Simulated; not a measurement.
# LaRuO3, perovskite type: relaxing cell and atoms, part 2 of 2

Aim: in LaRuO3, perovskite type, a borrowed structure type, volume estimated, relax cell and atoms, then read levels, charges and fields where it ends.

DFT, r2SCAN, collinear spin, plane waves, PAW. Relaxing cell and atoms. Earlier steps stand in the parts before.

## Step 5: Who holds the electrons, and the spin

Gathered by element (positive charge: electrons given up): Löwdin charges also hold the electrons that the projection spills.

```
element  atoms  Bader charge (e)  Bader volume (Å³)  Löwdin charge (e)  Bader moment, size (μB)
     Ru      1             +1.58               10.4              +1.12                     0.71
      O      3             -1.23               11.1              -0.68                     0.07
     La      1             +2.12               18.5              +1.07                     0.00
```

Löwdin charges rest on a small set of atomic orbitals that misses 0.3 % of the electrons, so they need not add up to the cell's charge and can differ from Bader's even in sign.

The main site moments: Ru1 up.

## Step 6: Real-space fields

Maps in the plane spanned by a and c at height 0.000 along b (axes of the input's cell), one cell: a runs left to right (12 points from zero), c bottom to top (12 points), 90° apart. These are the smooth PAW fields, not the true ones near the nuclei.

Valence density. Ten steps from '0' (0.05 e/Å³) to '9' (10.00 e/Å³), finer at the low end (step k begins (100^(k/10) - 1)/99 of the way up):
```
996457875469
764335553346
443112221134
653100100135
875200000257
985210001258
875200000257
653100100135
443112221134
764335553346
996457875469
997468986479
```

Spin density. Values in e/Å³, 12 rows by 12 columns:
```
 0.19  0.34  0.12  0.01  0.00  0.03  0.13  0.03  0.00  0.01  0.12  0.34
-0.02  0.12  0.08  0.01  0.00  0.01  0.03  0.01  0.00  0.01  0.08  0.12
 0.00  0.01  0.01  0.00  0.00  0.00  0.01  0.00  0.00  0.00  0.01  0.01
-0.01  0.00  0.00  0.00  0.00  0.00  0.00  0.00  0.00  0.00  0.00  0.00
-0.01  0.03  0.01  0.00  0.00  0.00  0.00  0.00  0.00  0.00  0.01  0.03
 0.11  0.13  0.03  0.01  0.00  0.00  0.00  0.00  0.00  0.01  0.03  0.13
-0.01  0.03  0.01  0.00  0.00  0.00  0.00  0.00  0.00  0.00  0.01  0.03
-0.01  0.00  0.00  0.00  0.00  0.00  0.00  0.00  0.00  0.00  0.00  0.00
 0.00  0.01  0.01  0.00  0.00  0.00  0.01  0.00  0.00  0.00  0.01  0.01
-0.02  0.12  0.08  0.01  0.00  0.01  0.03  0.01  0.00  0.01  0.08  0.12
 0.19  0.34  0.12  0.01  0.00  0.03  0.13  0.03  0.00  0.01  0.12  0.34
 0.47  0.19 -0.02  0.00 -0.01 -0.01  0.11 -0.01 -0.01  0.00 -0.02  0.19
```

Atoms within 0.2 Å of the plane, in fractions of a and c: Ru at (1.00, 0.00), O at (0.50, 0.00), O at (0.00, 0.50).

At the density minimum on some short contacts:

```
contact  length (Å)  minimum at (fraction)  density (e/Å³)   ELF
 La5–O2       2.800                   0.53           0.180  0.08
```

## Step 7: What came out

The summary covers parts 1 to 2.

```
                                                 quantity                                                                      value
                                                    moves                                                                          3
                                            energy gained                                                              62.9 meV/atom
                                             largest move                                                                     0.00 Å
                     space group (0.01 Å), before / after                                                              Pm-3m / Pm-3m
                                                     cell  a = 3.960 Å, b = 3.960 Å, c = 3.960 Å, α = 90.00°, β = 90.00°, γ = 90.00°
                                                   volume                                                     12.42 Å³/atom (-8.8 %)
                                      pressure at the end                                                                  -0.01 GPa
           formation energy (elements from separate runs)                                                              -2.23 eV/atom
                                                character                                                                      metal
density of states, mean within 0.25 eV of the Fermi level                                                        2.5 per eV per cell
                                            Bader charges                                              Ru +1.58, O -1.23, La +2.12 e
                                               net moment                                                           0.92 μB per cell
                                           largest moment                                                0.71 μB on Ru (Bader basin)
```

What this shows: The volume shrank by 8.8 %, and the atoms end where they began within the cell; the energy fell by 62.9 meV per atom. With 48 symmetry operations imposed, the end may be a saddle point towards distortions that break them. It is a metal; within 0.25 eV of the Fermi level the density of states averages 2.5 per eV per cell, mostly Ru d (66 %) and O p (23 %). The one magnetic atom, Ru, carries 0.71 μB, and a cell this small cannot hold opposed moments. Set against separate runs on the elements (Ru hcp, O2 molecule, La dhcp), it forms at -2.23 eV per atom, so it is bound against them, though other compounds may compete.

Limits of this run: one start, so the state may not be the lowest.

Time and hardware: the run behind this (5 atoms in its input) took 57 s on 2 threads of Intel Xeon Platinum 8375C (Ice Lake), with a peak memory of 0.63 GiB. The command was `dft run input.yaml --threads 2 --pin off --max-ram 4096MiB --backend cpu --events-out ev --progress --plain --runs-dir out`. The host was shared, and the program was a development build.
